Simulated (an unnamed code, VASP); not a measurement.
# Mo (linear Mo chain) in two plane-wave programs

Aim: how closely do two programs agree when they are given the same cell, functional and k mesh? The structure shown is the end of the unnamed-code relaxation below.

Calculated with the unnamed code; plane waves, with VASP 6.6.1 beside it; PBE and RPBE.

## Step 1: The starting structure

The cell holds 2 atoms: 2 Mo. Its edges and angles: a = 7.500 Å, b = 7.500 Å, c = 4.409 Å, α = 90.0°, β = 90.0°, γ = 90.0°. Vacuum lies along a and b. The structure's axis is c.

## Step 2: unnamed code: relaxation, PBE

The unnamed code runs on its default PAW (the set named soft_2) files.

This run makes the geometry at which the two programs are then compared.

input.yaml reads:

```yaml
crystal:
  lattice:
    - [7.5, 0.0, 0.0]
    - [0.0, 7.5, 0.0]
    - [0.0, 0.0, 5.852]
  atoms:
    - { symbol: Mo, position: [0.5, 0.5, 0.0] }
    - { symbol: Mo, position: [0.5, 0.5, 0.5] }
kpoints:
  mp_grid: { grid: [1, 1, 14] }
scf:
  occupations: { method: fermi_dirac, width: 0.05 }
hamiltonian:
  xc: pbe
relax:
  cell: { fix: [a, b, alpha, beta, gamma] }
  max_steps: 60
```

Started as:

```sh
$ dft run input.yaml --threads 4 --pin off --max-ram 8192MiB --backend cpu --events-out ev --progress --plain --runs-dir out
```

Numbers of over 12 decimals in the logs are rounded to 6 here.

The program printed:

```text
Engine: dft, aarch64-unknown-linux-gnu
Pseudopotentials: kind: paw
Pseudopotential: Mo, paw, valence charge 14, recommended cutoff 420 eV (normal), Mo.paw
Functional definition: PBE
  parameter kappa = 0.804
  parameter beta = 0.066725
  exchange = pbe_x(kappa = kappa, mu = beta*pi^2/3)
  correlation = pbe_c(beta = beta)
Crystal: 2 atoms, lattice volume = 329.175 Å³
Basis set: ecut = 420 eV, 6427 PW (Γ), exchange–correlation on 108×108×80 points (8 copies of the dense FFT grid, shifted against one another)
Bands: 18, of which v1, the nominal top of the filled ones, is band 14 counted from 1 (13 counted from 0)
Symmetry: 32 space group operations
Space group: P4/mmm (ITA 123), of the structure as read, at distance tolerance 6.9e-5 Å
k-points: 8 of 14
Non-local potential: Mo, projectors of the file, l = 0: 3, l = 1: 2, l = 2: 2, l = 3: 1
PAW form: soft (Blöchl's): semilocal exchange-correlation on the pseudo side does not see the compensation charge
PAW one-centre angular grid: Mo, 590 points (default); XC on 64 Gauss nodes
Initial density: superposition of atomic densities (neutral atoms: chi_scale 0, normalization atom), corrected by the library's trained network
Initial wavefunctions: pseudopotential atomic-orbital guess
Functional: x = pbe(κ = 0.804, μ = 0.219515), c = pbe(β = 0.066725)
SCF iter   1: F=—  HF=-9898.723870 eV  |F-HF|=—  |Δ(HF+E_count)|=         —  Δρ=3.39e-3  dr2=8.04e-2  ethr=1.77e-3  ⟨swp⟩=5.9  Hψ=1361  notcnv=0
automatic band count: the SCF goes on with 22 bands, as 18 were too few: the levels above may hold too much charge
preconditioner: auto → LDOS  [metal: Δε(μ)=0.052 eV  Ē_g=2.033 eV  σ=0.050 eV  W_gap=0.26  n_scr=30 (ndim 8)  ℏωp=7.1 eV  f_vac=0.621  D(μ)=12.78/eV (n_scr^D=104)  β→1.0]
SCF iter   2: F=—  HF=-9898.707200 eV  |F-HF|=—  |Δ(HF+E_count)|=   1.67e-2  Δρ=2.76e-3  dr2=1.72e-2  ethr=2.87e-4  ⟨swp⟩=2.0  Hψ=346  notcnv=0  defer=2
SCF iter   3: F=—  HF=-9898.706686 eV  |F-HF|=—  |Δ(HF+E_count)|=   5.13e-4  Δρ=1.27e-3  dr2=7.31e-3  ethr=6.15e-5  ⟨swp⟩=3.0  Hψ=350  notcnv=0  defer=2
SCF iter   4: F=—  HF=-9898.705157 eV  |F-HF|=—  |Δ(HF+E_count)|=   1.53e-3  Δρ=4.39e-4  dr2=1.79e-3  ethr=2.61e-5  ⟨swp⟩=1.0  Hψ=174  notcnv=0  defer=2
SCF iter   5: F=—  HF=-9898.704790 eV  |F-HF|=—  |Δ(HF+E_count)|=   3.66e-4  Δρ=7.77e-5  dr2=6.98e-5  ethr=6.38e-6  ⟨swp⟩=2.1  Hψ=223  notcnv=0  defer=2
SCF iter   6: F=—  HF=-9898.704555 eV  |F-HF|=—  |Δ(HF+E_count)|=   2.35e-4  Δρ=2.10e-5  dr2=2.87e-6  ethr=2.49e-7  ⟨swp⟩=2.0  Hψ=211  notcnv=0  defer=2
SCF iter   7: F=-9898.704557 eV  HF=-9898.704557 eV  |F-HF|=9.08e-8  |Δ(HF+E_count)|=   1.53e-6  Δρ=6.85e-6  dr2=8.39e-8  ethr=3.57e-10  ⟨swp⟩=3.4  Hψ=670  notcnv=0
SCF 1 converged in 7 iterations: F = -9898.704557 eV  dr2 = 8.39e-8
  greatest PAW one-centre occupation: 0.998 electrons in one spin orbital (limit 2), on the Mo atom at site 1 (counted from 0), in its partial waves of l = 0
relax step   1: F+E_penalty+E_count = -9898.70455662 eV  Δ(F+E_penalty+E_count) = +0.000e0 eV  max|allowed force component| = 1.262e-29 eV/Å  Δτ_max = 0.0000 Å  P = -3.420 GPa  Ω = 329.175 Å³  fix = [a, b, alpha, beta, gamma]  reactions: a -0.254, b -0.254 GPa  (7 SCF iters, dr2 threshold 1.00e-7 eV, accepted)
[...]
relax step   6: F+E_penalty+E_count = -9902.80712603 eV  Δ(F+E_penalty+E_count) = -3.545e-1 eV  max|allowed force component| = 1.578e-30 eV/Å  Δτ_max = 0.0000 Å  P = -0.302 GPa  Ω = 248.527 Å³  energy of the carried Pulay correction = +1.613e-3 eV  fix = [a, b, alpha, beta, gamma]  reactions: a -0.286, b -0.286 GPa  (6 SCF iters, dr2 threshold 2.00e-7 eV, accepted)
[...]
relax step   7: F+E_penalty+E_count = -9902.80737266 eV  Δ(F+E_penalty+E_count) = -2.466e-4 eV  max|allowed force component| = 9.466e-30 eV/Å  Δτ_max = 0.0000 Å  P = -0.103 GPa  Ω = 247.531 Å³  energy of the carried Pulay correction = +1.636e-3 eV  fix = [a, b, alpha, beta, gamma]  reactions: a -0.288, b -0.288 GPa  (5 SCF iters, dr2 threshold 2.00e-7 eV, accepted)
[...]
relax step   8: F+E_penalty+E_count = -9902.80771576 eV  Δ(F+E_penalty+E_count) = -3.431e-4 eV  max|allowed force component| = 1.420e-29 eV/Å  Δτ_max = 0.0000 Å  P = -0.204 GPa  Ω = 248.031 Å³  energy of the carried Pulay correction = +1.624e-3 eV  fix = [a, b, alpha, beta, gamma]  reactions: a -0.287, b -0.287 GPa  (5 SCF iters, dr2 threshold 1.77e-7 eV, accepted)
[...]
relax step   9: F+E_penalty+E_count = -9902.80665548 eV  Δ(F+E_penalty+E_count) = +1.060e-3 eV  max|allowed force component| = 2.524e-29 eV/Å  Δτ_max = 0.0000 Å  P = -0.205 GPa  Ω = 248.031 Å³  fix = [a, b, alpha, beta, gamma]  reactions: a -0.287, b -0.287 GPa  stress off target by 4.10e-2 GPa on what of the cell is left free  SCF on the basis re-selected at this cell (its energy is not comparable with the rows above)  (6 SCF iters)
basis re-selected at this cell: Δ(F+E_penalty+E_count) = +1.060e-3 eV, ΔP = -0.001 GPa vs the last step (what re-selecting the basis moved, of the pressure what is left beyond the Pulay correction that the steps carried, after the strain that the cell walked since its last selection, with what the two solves' SCF thresholds leave and, on support functions, any second-order correction that the steps lacked; it is no measure of the basis error at this ecutwfc). The dense FFT grid was sized anew with the basis: this SCF ran on 54×54×30 points, the steps before it on 54×54×40, so part of this shift can come from that change (see relax.cell in the input reference). [rest of the remark cut]
SCF converged after 6 iterations
Free energy (F): -9902.806655 eV
Harris-Foulkes:  -9902.806655 eV  (|F-HF|=5.46e-12)
Internal energy: -9902.766677 eV  (E = F + TS)
E sigma→0 (E₀):  -9902.786666 eV
Entropy (-TS):   -0.039979 eV (-19.989 meV/atom)
Fermi energy:    -1.342430 eV
--- Per-component energies (eV) ---
  E_band       = -716.424038
  E_kinetic    = 883.982376
  E_local      = -6444.655449  (includes V_loc(G=0)·N_el)
  E_nonlocal   = 297.660102
  E_hartree    = 2643.896916
  E_xc         = -359.363099
  E_vxc        = -447.504628  (∫ρ·V_xc dr)
  E_paw        = -6406.698620  (= ΣΔE_a)
  E_vpaw       = -293.700571  (= ΣTr[D̂ρ^β])
  E_aug_tail   = 0.000087  (compensation charges beyond the density's cutoff)
  E_ewald      = -517.588991
  E_smearing   = -0.039979  (= −TS)
  E_closure    = -0.000000  (closes the sum)
  Σ components = -9902.806655   (vs F -9902.806655, Δ=0.00e0)
--- Forces (eV/Å), atoms counted from 1 ---
  atom   1  Mo     0.00000000     0.00000000     0.00000000
  atom   2  Mo    -0.00000000     0.00000000     0.00000000
  max |Σ_I F_I| component: 4.73e-29 eV/Å
--- Stress (GPa, compression-positive) ---
       -0.286744       0.000000       0.000000
        0.000000      -0.286744       0.000000
        0.000000       0.000000      -0.041027
  P = ⅓ Tr σ = -0.2048 GPa (-2.048 kbar)
--- Relaxed structure (8 steps of the walk, 8 accepted, 1 SCFs on fresh bases) ---
  F+E_penalty+E_count = -9902.80665548 eV   max|allowed force component| = 2.524e-29 eV/Å   (the final SCF, on the basis selected at the relaxed cell)
  cell:  # Å, volume = 248.0312 Å³
    - [7.5, 0, 0.0]
    - [0, 7.5, 0.0]
    - [0.0, 0.0, 4.409443]
  atoms:
    - { symbol: Mo, position: [0.5, 0.5, 0.0] }
    - { symbol: Mo, position: [0.5, 0.5, 0.5] }
```

Wall time 5.8 s (4 threads of Arm Neoverse V2, shared host).

## Step 3: VASP: single point, PBE

The same cell, functional, mesh and smearing now go to VASP, with its own data sets.

Lines of VASP's logs that name or quote its potential files are left out.

INCAR reads:

```
SYSTEM = Mo
PREC = Accurate
ENCUT = 500
EDIFF = 1E-06
NELM = 120
ISMEAR = -1
SIGMA = 0.05
LREAL = .FALSE.
ALGO = Normal
GGA = PE
NBANDS = 20
LASPH = .TRUE.
LORBIT = 11
LWAVE = .FALSE.
LCHARG = .FALSE.
ISIF = 2
GGA_COMPAT = .FALSE.
KPAR = 2
```

POSCAR reads:

```
Mo
1.0
    7.5000000000      0.0000000000      0.0000000000
    0.0000000000      7.5000000000      0.0000000000
    0.0000000000      0.0000000000      4.4094431281
Mo
2
Direct
    0.5000000000      0.5000000000      0.0000000000
    0.5000000000      0.5000000000      0.5000000000
```

KPOINTS reads:

```
Automatic mesh
0
Gamma
1 1 14
0 0 0
```

The projector-augmented-wave data sets are Mo_sv (PBE family, release 64).

Started as:

```sh
$ mpirun -np 2 vasp_std
```

The program printed:

```text
[banner, memory and clock lines left out]
running    2 mpi-ranks, on    1 nodes
 distrk:  each k-point on    1 cores,    2 groups
 distr:  one band on    1 cores,    1 groups

 POSCAR found type information on POSCAR Mo
 POSCAR found :  1 types and       2 ions
 LDA part: xc-table for (Slater+PW92), standard interpolation
 POSCAR, INCAR and KPOINTS ok, starting setup
 FFT: planning ... GRIDC
 FFT: planning ... GRID_SOFT
 FFT: planning ... GRID
 WAVECAR not read
 entering main loop
       N       E                     dE             d eps       ncg     rms          rms(c)
DAV:   1     0.183614116739E+03    0.18361E+03   -0.15699E+04   456   0.104E+03
DAV:   2    -0.324609603562E+01   -0.18686E+03   -0.18234E+03   460   0.263E+02
DAV:   3    -0.128309543858E+02   -0.95849E+01   -0.86724E+01   380   0.487E+01
DAV:   4    -0.132403080353E+02   -0.40935E+00   -0.36355E+00   412   0.699E+00
DAV:   5    -0.132448144691E+02   -0.45064E-02   -0.45013E-02   392   0.806E-01    0.160E+01
DAV:   6    -0.127585835243E+02    0.48623E+00   -0.43215E-01   372   0.491E+00    0.871E+00
DAV:   7    -0.126383843697E+02    0.12020E+00   -0.65170E-01   364   0.511E+00    0.763E-01
DAV:   8    -0.126296166841E+02    0.87677E-02   -0.22329E-02   336   0.134E+00    0.309E-01
DAV:   9    -0.126295084840E+02    0.10820E-03   -0.10550E-03   380   0.185E-01    0.586E-02
DAV:  10    -0.126298400581E+02   -0.33157E-03   -0.31385E-04   344   0.951E-02    0.365E-02
DAV:  11    -0.126301295305E+02   -0.28947E-03   -0.15689E-04   340   0.601E-02    0.190E-02
DAV:  12    -0.126302437777E+02   -0.11425E-03   -0.52593E-05   296   0.340E-02    0.545E-03
DAV:  13    -0.126302474889E+02   -0.37112E-05   -0.42251E-06   288   0.121E-02    0.471E-03
DAV:  14    -0.126302472426E+02    0.24626E-06   -0.67427E-07   264   0.378E-03
   1 F= -.12630247E+02 E0= -.12610212E+02  d E =-.400710E-01
```

OUTCAR, selected parts (step 3):

```text
ion  position               nearest neighbor table
   1  0.500  0.500  0.000-   2 2.20   2 2.20
   2  0.500  0.500  0.500-   1 2.20   1 2.20

  LATTYP: Found a simple tetragonal cell.
 ALAT       =     7.5000000000
 C/A-ratio  =     0.5879257504

 Subroutine GETGRP returns: Found 16 space group operations
 (whereof 16 operations were pure point group operations)

The static configuration has the point symmetry D_4h.

 Found      8 irreducible k-points:

   k-points           NKPTS =      8   k-points in BZ     NKDIM =      8   number of bands    NBANDS=     20

   dimension x,y,z NGX =    56 NGY =   56 NGZ =   32
   dimension x,y,z NGXF=   112 NGYF=  112 NGZF=   64

   ENCUT  =  500.0 eV  36.75 Ry    6.06 a.u.  13.67 13.67  8.04*2*pi/ulx,y,z

   NELECT =      28.0000    total number of electrons

 k-points in reciprocal lattice and weights: Automatic mesh
   0.00000000  0.00000000  0.00000000       0.071
   0.00000000  0.00000000  0.07142857       0.143
   0.00000000  0.00000000  0.14285714       0.143
   0.00000000  0.00000000  0.21428571       0.143
   0.00000000  0.00000000  0.28571429       0.143
   0.00000000  0.00000000  0.35714286       0.143
   0.00000000  0.00000000  0.42857143       0.143
   0.00000000  0.00000000  0.50000000       0.071

 average (electrostatic) potential at core
       1 -83.6407       2 -83.6407

 E-fermi :  -2.4175

 k-point     1 :       0.0000    0.0000    0.0000
  band No.  band energies     occupation
    ...
     10      -5.9817      2.00000
     11      -5.9817      2.00000
     12      -3.8797      2.00000
     13      -3.3362      2.00000
     14      -3.3139      2.00000
     15      -0.8927      0.00000
     16      -0.8911      0.00000
     17      -0.0813      0.00000
     18      -0.0813      0.00000
     19       0.9432      0.00000
    ...

 k-point     2 :       0.0000    0.0000    0.0714
  band No.  band energies     occupation
    ...
     10      -5.9195      2.00000
     11      -5.9195      2.00000
     12      -3.8414      2.00000
     13      -3.3121      2.00000
     14      -3.2899      2.00000
     15      -0.9331      0.00000
     16      -0.9311      0.00000
     17      -0.1210      0.00000
     18      -0.1210      0.00000
     19       0.7858      0.00000
    ...

 k-point     3 :       0.0000    0.0000    0.1429
  band No.  band energies     occupation
    ...
     10      -5.7341      2.00000
     11      -5.7341      2.00000
     12      -3.7251      2.00000
     13      -3.2401      2.00000
     14      -3.2186      2.00000
     15      -1.0499      0.00000
     16      -1.0471      0.00000
     17      -0.2682      0.00000
     18      -0.2682      0.00000
     19       0.3803      0.00000
    ...

  Total       -0.4537019     -0.4537019      0.5974541      0.0000000      0.0000000      0.0000000
  in kB       -2.9307241     -2.9307241      3.8593026      0.0000000      0.0000000      0.0000000
  external PRESSURE =      -0.6673819 kB  Pullay stress =       0.0000000 kB

  energy-cutoff  :      500.00
  volume of cell :      248.03
      direct lattice vectors                 reciprocal lattice vectors
     7.500000000  0.000000000  0.000000000     0.133333333  0.000000000  0.000000000
     0.000000000  7.500000000  0.000000000     0.000000000  0.133333333  0.000000000
     0.000000000  0.000000000  4.409443128     0.000000000  0.000000000  0.226786007

 POSITION                                       TOTAL-FORCE (eV/Angst)
 -----------------------------------------------------------------------------------
      3.75000      3.75000      0.00000         0.000000      0.000000      0.000000
      3.75000      3.75000      2.20472         0.000000      0.000000      0.000000
 -----------------------------------------------------------------------------------
    total drift:                                0.000000      0.000000      0.000000

  FREE ENERGIE OF THE ION-ELECTRON SYSTEM (eV)
  ---------------------------------------------------
  free  energy   TOTEN  =       -12.6302472426 eV

  energy  without entropy=      -12.5901762236  energy(sigma->0) =      -12.61021173

 total charge
# of ion       s       p       d       tot
------------------------------------------
    1        2.346   6.029   4.368  12.743
    2        2.346   6.029   4.368  12.743
--------------------------------------------------
tot          4.692  12.058   8.736  25.486

[... 3 further parts left out ...]
```

(Part 1 of 2 ends here.)

[Lines on the potential files, build, host, timing and source positions are cut from VASP's logs without a mark.]

[Logs are printed without paths, hosts, clocks, repeated set-up lines and the standing remarks that a program may print on its own settings, such as how far it seeks lower states.]

[Hosts, paths, dates, database ids (printed as entryN), source tags and the programs' standing remarks are cut or masked in the printed files.]

[VASP runs that did not converge can be left out without a line of their own.]
